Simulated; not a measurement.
# SiNi (element-swapped structure): how the settings move a single-point run, part 2 of 2

Question: which choices in the input matter for SiNi (element-swapped structure)?

Reference level DFT LDA, plane waves, PAW, scalar-relativistic, no spin polarisation. Earlier steps stand in the parts before.

### Step 6. Changed: mp_grid.grid [6, 6, 6], occupations.method cold, occupations.width 0.001, dispersion d3bjatm

input.yaml reads:

```yaml
crystal:
  lattice:
    - [4.624144, 0.0, 0.0]
    - [0.0, 4.624144, 0.0]
    - [0.0, 0.0, 4.624144]
  atoms:
    - { symbol: Si, position: [0.84, 0.84, 0.84] }
    - { symbol: Si, position: [0.66, 0.16, 0.34] }
    - { symbol: Si, position: [0.34, 0.66, 0.16] }
    - { symbol: Si, position: [0.16, 0.34, 0.66] }
    - { symbol: Ni, position: [0.14, 0.14, 0.14] }
    - { symbol: Ni, position: [0.36, 0.86, 0.64] }
    - { symbol: Ni, position: [0.64, 0.36, 0.86] }
    - { symbol: Ni, position: [0.86, 0.64, 0.36] }
  symmetry: { tolerance: 0.0003 }
kpoints:
  mp_grid: { grid: [6, 6, 6], shift: [0, 0, 0] }
magnetization:
  spin_polarized: false
scf:
  occupations: { method: cold, width: 0.001 }
hamiltonian:
  pseudopotentials: { kind: paw }
  xc: lda
  dispersion: d3bjatm
basis:
  ecutwfc: 420
output:
  forces: true
  stress: true
  eigenvalues: true
  write_density: true
  write_potential: true
  elf: true
  volumetric_format: npy
```

The run is started by

```console
dft run input.yaml --threads 1 --pin off --max-ram 2560MiB --backend cpu --events-out ev --progress --plain --runs-dir out
```

Output:

```text
Warning: the engine holds no damping parameters fitted to this dispersion correction and functional, so the run takes those fitted to pbe (hamiltonian.dispersion, under Limitations)
Warning: RAYON_NUM_THREADS=1 ignored (pool sized by the plan → 1); use --threads N
Engine: dft, aarch64-unknown-linux-gnu
Pseudopotentials: kind: paw
Pseudopotential: Si, paw, valence charge 4, recommended cutoff 420 eV (normal), Si.paw
Pseudopotential: Ni, paw, valence charge 18, recommended cutoff 420 eV (normal), Ni.paw
Functional definition: SPW92
  exchange = slater_x
  correlation = pw_c
Crystal: 8 atoms, lattice volume = 98.877 Å³
Basis set: ecut = 420 eV, 1935 PW (Γ)
Bands: 53, of which v1, the nominal top of the filled ones, is band 44 counted from 1 (43 counted from 0)
Symmetry: 12 space group operations
Space group: P213 (ITA 198), of the structure as read, at distance tolerance 1.4e-3 Å
k-points: 24 of 216 (time reversal used)
Non-local potential: Si, projectors of the file, l = 0: 2, l = 1: 2, l = 2: 2
Non-local potential: Ni, projectors of the file, l = 0: 3, l = 1: 2, l = 2: 3, l = 3: 1
PAW form: soft (Blöchl's): semilocal exchange-correlation on the pseudo side does not see the compensation charge
PAW frozen core: Si, regenerated for the run's functional, and the local potential with it (the file was generated under x = pbe(κ = 0.804, μ = 0.2195149727645171), c = pbe(β = 0.06672455060314922))
PAW frozen core: Ni, regenerated for the run's functional, and the local potential with it (the file was generated under x = pbe(κ = 0.804, μ = 0.2195149727645171), c = pbe(β = 0.06672455060314922))
PAW one-centre angular grid: Si, 110 points (default); XC on 64 Gauss nodes
PAW one-centre angular grid: Ni, 590 points (default); XC on 64 Gauss nodes
Initial density: superposition of atomic densities (neutral atoms: chi_scale 0, normalization atom), corrected by the library's trained network
Initial wavefunctions: pseudopotential atomic-orbital guess
Functional: x = slater, c = lda
SCF iter   1: F=—  HF=-25534.632151 eV  |F-HF|=—  |Δ(HF+E_count)|=         —  Δρ=1.42e-2  dr2=8.11e-2  ethr=1.77e-3  ⟨swp⟩=6.7  Hψ=4899  notcnv=0
preconditioner: auto → Resta (q_TF=auto, 2.676 Å⁻¹)  ε∞=19.2  [insulator: Δε(μ)=0.041 eV  Ē_g=6.546 eV  σ=0.001 eV  W_gap=0.58  n_scr=26 (ndim 8)  ℏωp=27.9 eV  f_vac=0.000  D(μ)=83.75/eV (n_scr^D=3190)  ε∞_Penn≈19.2]
SCF iter   2: F=—  HF=-25534.615909 eV  |F-HF|=—  |Δ(HF+E_count)|=   1.62e-2  S|Δr|=    0.00e0  Δρ=3.80e-3  dr2=5.90e-3  ethr=9.22e-5  ⟨swp⟩=2.6  Hψ=2487  notcnv=0  defer=66
SCF iter   3: F=—  HF=-25534.614842 eV  |F-HF|=—  |Δ(HF+E_count)|=   1.07e-3  S|Δr|=    0.00e0  Δρ=1.51e-3  dr2=1.39e-3  ethr=6.70e-6  ⟨swp⟩=2.0  Hψ=1793  notcnv=0  defer=66
SCF iter   4: F=—  HF=-25534.614460 eV  |F-HF|=—  |Δ(HF+E_count)|=   3.81e-4  S|Δr|=    0.00e0  Δρ=2.45e-4  dr2=6.05e-5  ethr=1.58e-6  ⟨swp⟩=2.2  Hψ=1884  notcnv=0  defer=66
SCF iter   5: F=—  HF=-25534.614459 eV  |F-HF|=—  |Δ(HF+E_count)|=   1.74e-6  S|Δr|=    0.00e0  Δρ=2.78e-5  dr2=7.57e-7  ethr=6.87e-8  ⟨swp⟩=2.1  Hψ=2087  notcnv=0  defer=66
SCF iter   6: F=—  HF=-25534.614459 eV  |F-HF|=—  |Δ(HF+E_count)|=   1.75e-7  S|Δr|=    0.00e0  Δρ=1.37e-5  dr2=1.40e-7  ethr=1.14e-10  ⟨swp⟩=13.0  Hψ=9684  notcnv=0
SCF iter   7: F=-25534.614459 eV  HF=-25534.614459 eV  |F-HF|=7.99e-9  |Δ(HF+E_count)|=   1.21e-8  S|Δr|=    0.00e0  Δρ=3.46e-6  dr2=6.65e-9  ethr=1.14e-10  ⟨swp⟩=7.0  Hψ=7519  notcnv=0
SCF 1 converged in 7 iterations: F = -25534.614459 eV  dr2 = 6.65e-9
SCF converged after 7 iterations
Stability not checked: this state was not tested for a lower state beside it, because cold or Methfessel-Paxton smearing, or corrected tetrahedra, fill the levels in a way that the test cannot read (fill_not_monotonic; see scf.lower_state_search)
Free energy (F): -25534.614459 eV
Harris-Foulkes:  -25534.614459 eV  (|F-HF|=7.99e-9)
Internal energy: -25534.614442 eV  (E = F + TS)
E sigma→0 (E₀):  -25534.614453 eV
Entropy (-TS):   -0.000016 eV (-0.002 meV/atom)
Fermi energy:    14.502024 eV
--- Per-component energies (eV) ---
  E_band       = -1306.830032
  E_kinetic    = 1306.315189
  E_local      = -17845.792140  (includes V_loc(G=0)·N_el)
  E_nonlocal   = 2667.756822
  E_hartree    = 7666.311292
  E_xc         = -561.421559
  E_vxc        = -631.800081  (∫ρ·V_xc dr)
  E_paw        = -8207.964704  (= ΣΔE_a)
  E_vpaw       = -2135.939508  (= ΣTr[D̂ρ^β])
  E_aug_tail   = 0.001714  (compensation charges beyond the density's cutoff)
  E_ewald      = -10558.574584
  E_disp       = -3.320279  (pairwise vdW)
  E_core_change = 2.073805  (= ΣΔE_core)
  E_smearing   = -0.000016  (= −TS)
  E_closure    = -0.000000  (closes the sum)
  Σ components = -25534.614459   (vs F -25534.614459, Δ=0.00e0)
--- Forces (eV/Å), atoms counted from 1 ---
  atom   1  Si     0.12225953     0.12225953     0.12225953
  atom   2  Si    -0.12225953    -0.12225953     0.12225953
  atom   3  Si     0.12225953    -0.12225953    -0.12225953
  atom   4  Si    -0.12225953     0.12225953    -0.12225953
  atom   5  Ni    -0.02989142    -0.02989142    -0.02989142
  atom   6  Ni     0.02989142     0.02989142    -0.02989142
  atom   7  Ni    -0.02989142     0.02989142     0.02989142
  atom   8  Ni     0.02989142    -0.02989142     0.02989142
  max |Σ_I F_I| component: 7.29e-17 eV/Å
--- Stress (GPa, compression-positive) ---
      -23.497671       0.000000      -0.000000
        0.000000     -23.497671       0.000000
       -0.000000       0.000000     -23.497671
  P = ⅓ Tr σ = -23.4977 GPa (-234.977 kbar)
--- Band table (eV; the first three rows and the last of 24) ---
  k-point 0: bands = ["-88.5204", "-88.5167", "-88.5167", "-88.5167", "-49.4303", "-49.4303", "-49.4303", "-49.4151", "-49.3380", "-49.3380", "-49.3380", "-49.3235", "-49.3235", "-49.3179", "-49.3179", "-49.3179", "1.1994", "6.2972", "6.2972", "6.2972", "8.7847", "8.7847", "8.7847", "10.4227", "10.4227", "10.4227", "10.7496", "10.9366", "10.9366", "11.1465", "11.1465", "11.1465", "11.5488", "11.5488", "11.5488", "12.4612", "12.4612", "12.4612", "12.5328", "12.5328", "13.1576", "13.1576", "13.1576", "15.4263", "15.4263", "15.4263", "15.9978", "15.9978", "16.5622", "16.5622", "16.5622", "17.8273", "18.8041"]
  k-point 1: bands = ["-88.5202", "-88.5173", "-88.5166", "-88.5164", "-49.4319", "-49.4306", "-49.4277", "-49.4159", "-49.3409", "-49.3390", "-49.3340", "-49.3233", "-49.3225", "-49.3189", "-49.3187", "-49.3173", "1.3866", "5.2606", "6.4179", "6.9206", "8.3397", "8.9005", "9.5403", "9.7913", "10.1026", "10.6573", "10.9515", "10.9602", "11.0811", "11.1120", "11.1699", "11.1702", "11.4442", "11.5199", "11.7470", "12.3080", "12.3430", "12.4984", "12.5389", "12.6488", "12.9897", "13.1032", "13.6240", "14.7100", "14.9251", "15.2335", "15.3698", "16.3142", "16.8333", "16.8470", "17.1995", "18.0659", "18.5387"]
  k-point 2: bands = ["-88.5197", "-88.5181", "-88.5165", "-88.5162", "-49.4325", "-49.4314", "-49.4245", "-49.4180", "-49.3424", "-49.3409", "-49.3295", "-49.3229", "-49.3208", "-49.3204", "-49.3201", "-49.3175", "1.9401", "3.9915", "6.7527", "7.2918", "8.3593", "9.0823", "9.2488", "9.5807", "10.2128", "10.3685", "10.9183", "11.0354", "11.1460", "11.1523", "11.2383", "11.2702", "11.3990", "11.6191", "11.7730", "12.0477", "12.3046", "12.4190", "12.5764", "12.6482", "12.9006", "12.9528", "14.0848", "14.3703", "14.3971", "14.5427", "15.6668", "16.7606", "17.1683", "17.3005", "17.7626", "18.4112", "18.4137"]
  k-point 23: bands = ["-88.5176", "-88.5176", "-88.5176", "-88.5176", "-49.4268", "-49.4268", "-49.4268", "-49.4268", "-49.3363", "-49.3363", "-49.3363", "-49.3363", "-49.3171", "-49.3171", "-49.3171", "-49.3171", "5.0971", "5.0971", "5.0971", "5.0971", "7.4187", "7.4187", "7.4187", "7.4187", "10.9741", "10.9741", "10.9741", "10.9741", "11.0503", "11.0503", "11.0503", "11.0503", "12.1622", "12.1622", "12.1622", "12.1622", "12.2319", "12.2319", "12.2319", "12.2319", "13.0092", "13.0092", "13.0092", "13.0092", "18.2881", "18.2881", "18.2881", "18.2881", "18.7549", "18.7549", "18.7549", "18.7549", "21.0549"]
```

It took 21 s on 1 thread of Arm Neoverse V1, shared host; peak memory 0.36 GiB.

The energy moves by -417.9 meV/atom, nearly all of it the dispersion term itself (-415.0 meV/atom); that offset belongs to the model and is no gain or loss of stability; the pressure goes from -18.8 to -23.5 GPa. The damping parameters are borrowed, as the log notes.

### Step 7. Changed: hubbard.sites [{species: Ni, l: d, u_eff: 6.0}], hubbard.double_counting fll, ecutrho_ratio 9

input.yaml reads:

```yaml
crystal:
  lattice:
    - [4.624144, 0.0, 0.0]
    - [0.0, 4.624144, 0.0]
    - [0.0, 0.0, 4.624144]
  atoms:
    - { symbol: Si, position: [0.84, 0.84, 0.84] }
    - { symbol: Si, position: [0.66, 0.16, 0.34] }
    - { symbol: Si, position: [0.34, 0.66, 0.16] }
    - { symbol: Si, position: [0.16, 0.34, 0.66] }
    - { symbol: Ni, position: [0.14, 0.14, 0.14] }
    - { symbol: Ni, position: [0.36, 0.86, 0.64] }
    - { symbol: Ni, position: [0.64, 0.36, 0.86] }
    - { symbol: Ni, position: [0.86, 0.64, 0.36] }
  symmetry: { tolerance: 0.0003 }
kpoints:
  mp_grid: { grid: [4, 4, 4], shift: [0, 0, 0] }
magnetization:
  spin_polarized: false
scf:
  occupations: { method: fermi_dirac }
hamiltonian:
  pseudopotentials: { kind: paw }
  xc: lda
  hubbard: { sites: [{ species: Ni, l: d, u_eff: 6.0 }], double_counting: fll }
basis:
  ecutwfc: 420
  ecutrho_ratio: 9
output:
  forces: true
  stress: true
  eigenvalues: true
```

The run is started by

```console
dft run input.yaml --threads 1 --pin off --max-ram 2560MiB --backend cpu --events-out ev --progress --plain --runs-dir out
```

Output:

```text
Warning: RAYON_NUM_THREADS=1 ignored (pool sized by the plan → 1); use --threads N
Si: projections on atomic orbitals take those of the free atom [Ne] 3s2 3p2, of charge +0.00 (hamiltonian.pseudopotentials.projection_atoms); the dataset's partial waves leave at most 6.1e-8 of an orbital's norm unspanned inside its sphere
Ni: projections on atomic orbitals take those of the free atom [Ne] 3s2 3p6 3d8 4s2, of charge +0.00 (hamiltonian.pseudopotentials.projection_atoms); the dataset's partial waves leave at most 1.6e-6 of an orbital's norm unspanned inside its sphere
Engine: dft, aarch64-unknown-linux-gnu
Pseudopotentials: kind: paw
Pseudopotential: Si, paw, valence charge 4, recommended cutoff 420 eV (normal), Si.paw
Pseudopotential: Ni, paw, valence charge 18, recommended cutoff 420 eV (normal), Ni.paw
Functional definition: SPW92
  exchange = slater_x
  correlation = pw_c
Crystal: 8 atoms, lattice volume = 98.877 Å³
Basis set: ecut = 420 eV, 1935 PW (Γ)
Bands: 53, of which v1, the nominal top of the filled ones, is band 44 counted from 1 (43 counted from 0)
Symmetry: 12 space group operations
Space group: P213 (ITA 198), of the structure as read, at distance tolerance 1.4e-3 Å
k-points: 11 of 64 (time reversal used)
Non-local potential: Si, projectors of the file, l = 0: 2, l = 1: 2, l = 2: 2
Non-local potential: Ni, projectors of the file, l = 0: 3, l = 1: 2, l = 2: 3, l = 3: 1
PAW form: soft (Blöchl's): semilocal exchange-correlation on the pseudo side does not see the compensation charge
PAW frozen core: Si, regenerated for the run's functional, and the local potential with it (the file was generated under x = pbe(κ = 0.804, μ = 0.2195149727645171), c = pbe(β = 0.06672455060314922))
PAW frozen core: Ni, regenerated for the run's functional, and the local potential with it (the file was generated under x = pbe(κ = 0.804, μ = 0.2195149727645171), c = pbe(β = 0.06672455060314922))
PAW one-centre angular grid: Si, 110 points (default); XC on 64 Gauss nodes
PAW one-centre angular grid: Ni, 590 points (default); XC on 64 Gauss nodes
Initial density: superposition of atomic densities (chi_scale 0.1, normalization cell, long waves of neutral atoms under a Hubbard term (reshape's long-wave potential 0.00 eV rms, cloud 2.35 Å wide))
Initial wavefunctions: pseudopotential atomic-orbital guess
Functional: x = slater, c = lda
SCF iter   1: F=—  HF=-25524.428932 eV  |F-HF|=—  |Δ(HF+E_count)|=         —  Δρ=1.90e-1  dr2=3.16e1  ethr=3.10e-3  ⟨swp⟩=6.9  Hψ=2198  notcnv=0  defer=1
preconditioner: auto → Kerker (q_TF=auto, 2.676 Å⁻¹)  [metal: Δε(μ)=0.148 eV  Ē_g=8.120 eV  σ=0.100 eV  W_gap=0.35  n_scr=26 (ndim 8)  ℏωp=27.9 eV  f_vac=0.000  D(μ)=3.37/eV (n_scr^D=26)]
SCF iter   2: F=—  HF=-25523.297230 eV  |F-HF|=—  |Δ(HF+E_count)|=    1.13e0  Δρ=1.33e-1  dr2=7.53e0  ethr=3.10e-3  ⟨swp⟩=4.0  Hψ=1544  notcnv=0  defer=10
SCF iter   3: F=—  HF=-25521.306308 eV  |F-HF|=—  |Δ(HF+E_count)|=    1.99e0  Δρ=5.20e-2  dr2=3.71e0  ethr=3.10e-3  ⟨swp⟩=2.9  Hψ=1296  notcnv=0  defer=5
SCF iter   4: F=—  HF=-25520.640969 eV  |F-HF|=—  |Δ(HF+E_count)|=   6.65e-1  Δρ=1.35e-2  dr2=1.60e-1  ethr=3.10e-3  ⟨swp⟩=2.9  Hψ=997  notcnv=0  defer=8
SCF iter   5: F=—  HF=-25520.615126 eV  |F-HF|=—  |Δ(HF+E_count)|=   2.58e-2  Δρ=4.91e-3  dr2=5.02e-2  ethr=1.82e-4  ⟨swp⟩=2.8  Hψ=970  notcnv=0  defer=8
SCF iter   6: F=—  HF=-25520.597732 eV  |F-HF|=—  |Δ(HF+E_count)|=   1.74e-2  Δρ=2.21e-3  dr2=5.45e-3  ethr=5.70e-5  ⟨swp⟩=2.2  Hψ=896  notcnv=0  defer=8
SCF iter   7: F=—  HF=-25520.596801 eV  |F-HF|=—  |Δ(HF+E_count)|=   9.31e-4  Δρ=1.36e-4  dr2=1.78e-5  ethr=6.20e-6  ⟨swp⟩=2.2  Hψ=833  notcnv=0  defer=8
SCF iter   8: F=—  HF=-25520.596795 eV  |F-HF|=—  |Δ(HF+E_count)|=   5.75e-6  Δρ=4.25e-5  dr2=1.59e-6  ethr=2.02e-8  ⟨swp⟩=2.0  Hψ=907  notcnv=0  defer=8
SCF iter   9: F=-25520.596795 eV  HF=-25520.596795 eV  |F-HF|=1.34e-8  |Δ(HF+E_count)|=   2.55e-7  Δρ=4.16e-6  dr2=1.95e-8  ethr=1.14e-10  ⟨swp⟩=7.9  Hψ=2907  notcnv=0
SCF 1 converged in 9 iterations: F = -25520.596795 eV  dr2 = 1.95e-8
SCF converged after 9 iterations
Free energy (F): -25520.596795 eV
Harris-Foulkes:  -25520.596795 eV  (|F-HF|=1.34e-8)
Internal energy: -25520.492414 eV  (E = F + TS)
E sigma→0 (E₀):  -25520.544604 eV
Entropy (-TS):   -0.104381 eV (-13.048 meV/atom)
Fermi energy:    14.064305 eV
--- Per-component energies (eV) ---
  E_band       = -1308.220385
  E_kinetic    = 1318.877516
  E_local      = -17974.644316  (includes V_loc(G=0)·N_el)
  E_nonlocal   = 2702.220245
  E_hartree    = 7775.117633
  E_xc         = -559.460252
  E_vxc        = -629.318516  (∫ρ·V_xc dr)
  E_hubbard    = 9.879001  (on-site DFT+U / exact-exchange correction)
  E_vhub       = -89.316516  (the Hubbard potential's part of the band-sum identity)
  E_paw        = -8235.981631  (= ΣΔE_a)
  E_vpaw       = -2186.254180  (= ΣTr[D̂ρ^β])
  E_aug_tail   = 0.000169  (compensation charges beyond the density's cutoff)
  E_ewald      = -10558.574584
  E_core_change = 2.073805  (= ΣΔE_core)
  E_smearing   = -0.104381  (= −TS)
  E_closure    = 0.000000  (closes the sum)
  Σ components = -25520.596795   (vs F -25520.596795, Δ=0.00e0)
--- Forces (eV/Å), atoms counted from 1 ---
  atom   1  Si     0.14066596     0.14066596     0.14066596
  atom   2  Si    -0.14066596    -0.14066596     0.14066596
  atom   3  Si     0.14066596    -0.14066596    -0.14066596
  atom   4  Si    -0.14066596     0.14066596    -0.14066596
  atom   5  Ni    -0.06151234    -0.06151234    -0.06151234
  atom   6  Ni     0.06151234     0.06151234    -0.06151234
  atom   7  Ni    -0.06151234     0.06151234     0.06151234
  atom   8  Ni     0.06151234    -0.06151234     0.06151234
  max |Σ_I F_I| component: 2.15e-16 eV/Å
--- Stress (GPa, compression-positive) ---
      -19.299346       0.000000       0.000000
        0.000000     -19.299346       0.000000
        0.000000       0.000000     -19.299346
  P = ⅓ Tr σ = -19.2993 GPa (-192.993 kbar)
--- Band table (eV; the first three rows and the last of 11) ---
  k-point 0: bands = ["-87.0115", "-87.0077", "-87.0077", "-87.0077", "-47.9703", "-47.9703", "-47.9703", "-47.9537", "-47.8765", "-47.8765", "-47.8765", "-47.8609", "-47.8609", "-47.8548", "-47.8548", "-47.8548", "1.0936", "5.8311", "5.8311", "5.8311", "8.4500", "8.4500", "8.4500", "9.4365", "9.4365", "9.4365", "9.7039", "9.8111", "9.8111", "9.8111", "9.8413", "9.8413", "10.5180", "10.5180", "10.5180", "11.3756", "11.3756", "11.5166", "11.5166", "11.5166", "12.2457", "12.2457", "12.2457", "15.0476", "15.0476", "15.0476", "15.6944", "15.6944", "16.3754", "16.3754", "16.3754", "17.7788", "18.9682"]
  k-point 1: bands = ["-87.0110", "-87.0087", "-87.0076", "-87.0074", "-47.9724", "-47.9709", "-47.9658", "-47.9556", "-47.8807", "-47.8785", "-47.8697", "-47.8604", "-47.8588", "-47.8567", "-47.8565", "-47.8542", "1.5067", "4.3672", "6.0469", "6.6004", "7.8705", "8.5820", "8.8402", "9.0515", "9.1192", "9.5811", "9.7544", "9.7597", "9.8135", "9.9506", "10.0562", "10.1738", "10.3889", "10.6390", "10.7984", "11.0942", "11.2291", "11.2923", "11.4635", "11.5628", "12.0911", "12.1103", "13.5105", "13.9587", "14.1134", "14.3801", "14.8928", "16.3217", "16.8542", "16.9071", "17.4981", "18.2014", "18.5553"]
  k-point 2: bands = ["-87.0100", "-87.0100", "-87.0074", "-87.0074", "-47.9722", "-47.9722", "-47.9602", "-47.9602", "-47.8811", "-47.8811", "-47.8626", "-47.8626", "-47.8583", "-47.8583", "-47.8556", "-47.8556", "2.6850", "2.6850", "6.5471", "6.5471", "8.1026", "8.1026", "8.9016", "8.9016", "9.5279", "9.5279", "9.7422", "9.7422", "9.9096", "9.9096", "10.1956", "10.1956", "10.5999", "10.5999", "10.7638", "10.7638", "11.1953", "11.1953", "11.5117", "11.5117", "11.9202", "11.9202", "13.4267", "13.4267", "13.7515", "13.7515", "16.9194", "16.9194", "17.1714", "17.1714", "17.7501", "17.7501", "18.5804"]
  k-point 10: bands = ["-87.0088", "-87.0088", "-87.0088", "-87.0088", "-47.9664", "-47.9664", "-47.9664", "-47.9664", "-47.8746", "-47.8746", "-47.8746", "-47.8746", "-47.8540", "-47.8540", "-47.8540", "-47.8540", "4.7958", "4.7958", "4.7958", "4.7958", "7.3025", "7.3025", "7.3025", "7.3025", "9.6661", "9.6661", "9.6661", "9.6661", "9.9039", "9.9039", "9.9039", "9.9039", "10.9376", "10.9376", "10.9376", "10.9376", "11.1573", "11.1573", "11.1573", "11.1573", "11.8807", "11.8807", "11.8807", "11.8807", "18.0520", "18.0520", "18.0520", "18.0520", "18.5517", "18.5517", "18.5517", "18.5517", "21.0352"]
Occupation matrices written to <dir>
```

Run time: 10 s. Hardware: 1 thread of Arm Neoverse V1, shared host; peak memory 0.39 GiB.

Changing the Hubbard U moves the energy by +1.34 eV/atom, and the pressure goes from -18.8 to -19.3 GPa. The U term adds an energy of its own, so the shift says nothing about which run is better.

### Step 8. Side by side

The summary covers parts 1 to 2.

```csv
run,ending,energy change,pressure (GPa),gap (eV),force (eV/Å),cycles,time
reference,converged,0,-18.8,0.00,0.23,7,8.4 s
1: pseudopotentials.source jth,refused,-,-,-,-,-,0.02 s
"2: occupations.method tetrahedron_uncorrected, lower_state_search off, xc revpbe",converged,not comparable,-6.8,0.00,0.37,8,6.3 s
"3: mp_grid.grid [6, 6, 6], occupations.method cold, occupations.width 0.001, dispersion d3bjatm",converged,-417.9 meV/atom (σ→0) (offset of the dispersion model),-23.5,0.00,0.21,7,21 s
"4: hubbard.sites [{species: Ni, l: d, u_eff: 6.0}], hubbard.double_counting fll, ecutrho_ratio 9",converged,+1.34 eV/atom (U changed: no physical gain or loss),-19.3,0.00,0.24,9,10 s
```

Times don't compare one to one where runs were asked for different outputs or read a saved state (see the inputs); cycles may leave out searches for a lower state.

Residual by cycle in the longest SCF loop of each run; runs are numbered as in the table. The quantity is the density residual dr2, in eV.

```csv
cycle,reference,run 2,run 3,run 4
1,0.0855,0.0074,0.0811,31.6
2,0.00697,0.00412,0.0059,7.53
3,0.00148,0.0142,0.00139,3.71
4,8.3e-5,1.9e-4,6.1e-5,0.16
5,1.2e-6,1.8e-5,7.6e-7,0.0502
6,2.9e-7,7.5e-6,1.4e-7,0.00545
7,1.2e-8,1.4e-6,6.6e-9,1.8e-5
8,-,3.3e-8,-,1.6e-6
9,-,-,-,1.9e-8
```

A changed U is a change of model: its shifts are not errors of convergence. The structure is not at rest: the sound run finds -19 GPa, so these are no properties of the relaxed crystal. The reference leaves spin out although Ni can carry a moment, so its state need not be the lowest. 1 of the 4 altered inputs did not end normally.

The reference is no final answer either: its mesh is coarse for a cell with so small a gap or none; the structure is made up and not relaxed.
